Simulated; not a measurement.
A crystal relaxed with r2SCAN has space group P-4m2 (No. 115) and a = 3.490 Å, c = 5.208 Å.

```
atom  site       x       y       z
  Xx    1c  0.5000  0.5000  0.5000
  Zr    1a  0.0000  0.0000  0.0000
   O    2g  0.5000  0.0000  0.6680
   O    2g  0.0000  0.5000  0.8080
```

The r2SCAN gap is indirect, 2.81 eV (M–Γ (0.49 of the way from M) to Γ), below the direct gap of 2.85 eV at Z. A second conduction valley, at Z, lies only 34 meV higher, so their order isn't settled. With HSE06 the valence top lies at Z and the conduction bottom at Γ, 3.95 eV higher; the smallest vertical gap, at Z, is 4.00 eV. The PBE gap is indirect, 2.43 eV (M–Γ (0.50 of the way from M) to Γ), below the direct gap of 2.47 eV at Z. A second conduction valley, at Z, lies only 37 meV higher, so their order isn't settled. Meshes: r2SCAN 8×8×6, HSE06 4×4×4, PBE 8×8×6. r2SCAN's ε∞ is 6.7 along x and y, 5.2 along z.

Q: Which element is Xx?
A. Ti
B. Sn
C. Hf

A: A. Xx is Ti: ZrTiO4 on the sites of tetragonal HfO2 (relaxed group P-4m2). Around Ti lie 8 O at 1.95–2.37 Å; around Zr lie 8 O at 2.01–2.46 Å; around O lie 2 Ti at 1.95 Å and 2 Zr at 2.46 Å; around O lie 2 Zr at 2.01 Å and 2 Ti at 2.37 Å.

Values at 0 K without nuclear motion; spin polarisation is off, and the phase may be a hypothetical one.

Where an edge lies off the special points, it is a point of the mesh or the k point where a search put PBE's edge or least direct gap, reused for the other functionals, whose own edges may lie a little apart.

The meshes of the hybrids are coarse, so their gaps aren't converged to the digits shown.

Cost: 7 timed runs behind this (inputs of 6 atoms) took 5.1 to 56 s of wall time each (median 21 s), on 4 threads of Arm Neoverse V2. For example: PBE band structure, 5.1 s; r2SCAN single point, 8.9 s; PBE relaxation, 14 s; r2SCAN relaxation, 21 s; HSE06 single point, 46 s. The times give a sense of scale, and aren't a controlled comparison. The hosts were shared, so the times are rough. The program was a development build.
